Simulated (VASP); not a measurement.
## SiGe in VASP 6.6.1, single-point calculation

INCAR

```
LWAVE = .FALSE.
EDIFF = 1E-7
NSW = 0
LREAL = .FALSE.
METAGGA = R2SCAN
SIGMA = 0.01
LCHARG = .FALSE.
ENCUT = 520
ISYM = 1
NBANDS = 11
ISMEAR = 0
IBRION = -1
ALGO = Normal
NELM = 120
PREC = Accurate
ISIF = 2
LASPH = .TRUE.
```

KPOINTS

```
KPOINTS created by Atomic Simulation Environment
0
Gamma
8 8 8
0 0 0
```

POSCAR

```
Ge Si
 1.0000000000000000
     0.0000000000000000    2.8277779008000001    2.8277779008000001
     2.8277779008000001    0.0000000000000000    2.8277779008000001
     2.8277779008000001    2.8277779008000001    0.0000000000000000
 Ge  Si
   1   1
Cartesian
  0.0000000000000000  0.0000000000000000  0.0000000000000000
  1.4138889504000001  1.4138889504000001  1.4138889504000001
```

The recommended PBE PAW datasets give the neutral cell 18 valence electrons.

Command

```
mpirun -np 1 vasp_std
```

Task: How does this run end, and what does it give?

Result: It converged. Results: gap between bands v and c on the k mesh 0.88 eV; least direct gap on the k mesh 1.49 eV; pressure -4.4 GPa. Band v is the last that the valence electrons fill when counted band by band, and c is the next.

OSZICAR

```
N       E                     dE             d eps       ncg     rms          rms(c)
DAV:   1     0.720058036051E+02    0.72006E+02   -0.99216E+03   647   0.337E+03
DAV:   2    -0.146671953460E+02   -0.86673E+02   -0.84719E+02   656   0.489E+02
DAV:   3    -0.242226788931E+02   -0.95555E+01   -0.92172E+01   743   0.110E+02
DAV:   4    -0.245048423403E+02   -0.28216E+00   -0.28196E+00   727   0.208E+01
DAV:   5    -0.245119666943E+02   -0.71244E-02   -0.71236E-02   816   0.342E+00    0.439E+00
DAV:   6    -0.225803639393E+02    0.19316E+01   -0.20723E-01   698   0.976E+00    0.282E+00
DAV:   7    -0.225746737220E+02    0.56902E-02   -0.11002E-01   740   0.469E+00    0.305E-01
DAV:   8    -0.225737462471E+02    0.92747E-03   -0.50396E-03   786   0.174E+00    0.207E-01
DAV:   9    -0.225737901475E+02   -0.43900E-04   -0.20537E-03   731   0.116E+00    0.602E-02
DAV:  10    -0.225738051330E+02   -0.14986E-04   -0.13229E-04   764   0.200E-01    0.205E-02
DAV:  11    -0.225738071565E+02   -0.20234E-05   -0.10337E-05   713   0.343E-02    0.807E-03
DAV:  12    -0.225738076590E+02   -0.50250E-06   -0.17443E-06   769   0.306E-02    0.377E-03
DAV:  13    -0.225738085044E+02   -0.84542E-06   -0.15188E-06   659   0.323E-02    0.939E-04
DAV:  14    -0.225738086212E+02   -0.11680E-06   -0.83684E-08   445   0.698E-03    0.427E-04
DAV:  15    -0.225738087132E+02   -0.91979E-07   -0.92117E-09   370   0.187E-03
   1 F= -.22573809E+02 E0= -.22573809E+02  d E =-.437346E-25
```

On sound settings r²SCAN gives a gap of 0.88 eV on its mesh and a pressure of -4.4 GPa for the intended cell.

Time and hardware: the VASP run behind this (2 atoms in its input) took 61 s of wall time on one MPI rank of Intel Xeon Platinum 8488C. The host was shared with other jobs, which can slow a run.
